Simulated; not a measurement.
Method: DFT PBE, scalar-relativistic, plane waves, PAW. All cells share a 420 eV cutoff and Γ-centred k meshes spaced at most about 0.3 Å⁻¹ (about 0.25 or finer for metals, 2π included). No spin polarisation.

All energies are static (0 K, no zero-point motion).

Compare these two cells of Zn₃SnO, each relaxed at this level.

A.

```
CELL_PARAMETERS angstrom
3.25168 0.00000 0.00000
-1.62584 2.81604 0.00000
0.00000 0.00000 9.52277
ATOMIC_POSITIONS crystal
Zn 0.00000 0.00000 0.21647
Zn 0.33333 0.66667 0.92730
Zn 0.66667 0.33333 0.71208
Sn 0.33333 0.66667 0.45090
O 0.00000 0.00000 0.01325
```

B.

```
CELL_PARAMETERS angstrom
3.89687 0.00000 0.00000
0.00000 3.89687 0.00000
0.00000 0.00000 6.01019
ATOMIC_POSITIONS crystal
Zn 0.00000 0.50000 0.47673
Zn 0.50000 0.00000 0.47673
Zn 0.50000 0.50000 0.97569
Sn 0.00000 0.00000 0.12209
O 0.50000 0.50000 0.63897
```

**Question.** Which form is favoured at zero pressure, and by what margin per atom?

**Answer.** A is lower, by 105 meV/atom. A has space group P3m1 (No. 156), 17.4 Å³/atom and no gap on its mesh; B has space group P4mm (No. 99), 18.3 Å³/atom and no gap. Counting Sn or Zn atoms around O (for each partner element, those within 1.25 times its shortest distance or 1.15 times the sum of covalent radii, where it is the nearest in units of that sum or under 1.3), A has O 4 and B has O 5. The denser one is the lower, and pressure would at first widen the difference. In A, around Zn on its first site lie 1 O at 1.94 Å and 3 Sn at 2.92 Å; Sn is surrounded by 3 Zn at 2.92 Å, 3 Zn at 3.12 Å and 6 Sn at 3.25 Å; O has 4 Zn at 1.94–2.05 Å, 6 O at 3.25 Å and 3 Zn at 3.43 Å; 2 more sites not described. In B, Zn on a site of symmetry 2mm is surrounded by 2 O at 2.18 Å, 4 Zn at 2.76 Å and 2 Sn at 2.89 Å; Sn is surrounded by 8 Zn at 2.89 Å; O has 1 Zn at 2.02 Å and 4 Zn at 2.18 Å; 1 more site not described. Both come from invented guesses. The lowest form computed isn't among them: it has space group Pm (No. 6), 17.5 Å³/atom and lies 8 meV/atom below the best shown.

Cells relaxed within their symmetry can be saddle points. Some candidate types were left out of the draw beforehand, so a known form may be missing.
